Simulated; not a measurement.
Computed with DFT PBE, scalar-relativistic, plane waves, PAW. All cells share a 420 eV cutoff and Γ-centred k meshes spaced at most about 0.3 Å⁻¹ (about 0.25 or finer for metals, 2π included). No spin polarisation.

All energies are static (0 K, no zero-point motion).

Two relaxed structures of Ti₂NbB₃:

1.

```
Ti Nb B
1.0
     3.22593    0.00000    0.00000
    -1.61297    2.79374    0.00000
     0.00000    0.00000    7.88080
Ti Nb B
2 1 3
Direct
  0.66667 0.33333 0.66387
  0.33333 0.66667 0.33613
  0.00000 0.00000 0.00000
  0.66667 0.33333 0.17001
  0.33333 0.66667 0.82999
  0.00000 0.00000 0.50000
```

2.

```
Ti Nb B
1.0
     2.67309    0.00000    0.00000
     0.00000    2.67309    0.00000
     0.00000    0.00000    9.74547
Ti Nb B
2 1 3
Cartesian
  1.3365 1.3365 7.1925
  1.3365 1.3365 2.5530
  0.0000 0.0000 0.0000
  0.0000 0.0000 5.7108
  0.0000 0.0000 4.0347
  1.3365 1.3365 4.8727
```

Problem. Which form is favoured at zero pressure, and by what margin per atom?

Solution. Cell 1 is lower, by 0.63 eV/atom. Cell 1 has space group P-3m1 (No. 164), 11.8 Å³/atom and no gap on its mesh; cell 2 has space group P4/mmm (No. 123), 11.6 Å³/atom and no gap. Counting B atoms around Nb and Ti (those within 1.25 times the shortest such distance or 1.15 times the sum of covalent radii; a plus sign parts nearer from farther groups; the shortest distance is added where it is long for a bond), cell 1 has Ti 6, Nb 6 and cell 2 has Ti 5, Nb 2+8 from 4.0 Å. Cell 2 holds B–B pairs (shortest 1.68 Å); in cell 1 the shortest B–B distance is 3.20 Å. In cell 1, around Ti lie 6 B at 2.27–2.28 Å, 9 Ti at 3.18–3.23 Å and 3 Nb at 3.24 Å; Nb is surrounded by 6 B at 2.29 Å, 6 Nb at 3.23 Å and 6 Ti at 3.24 Å; B on a site of symmetry 3m is surrounded by 3 Ti at 2.28 Å and 3 Nb at 2.29 Å; 1 more site not described. In cell 2, Ti has 5 B at 2.32–2.40 Å, 4 Ti at 2.67 Å and 4 Nb at 3.18 Å; Nb has 4 Nb at 2.67 Å and 8 Ti at 3.18 Å; B on a site of symmetry 4mm is surrounded by 1 B at 1.68 Å, 4 B at 2.07 Å and 4 Ti at 2.40 Å; 1 more site not described. Both come from invented guesses.

Cells relaxed within their symmetry can be saddle points.
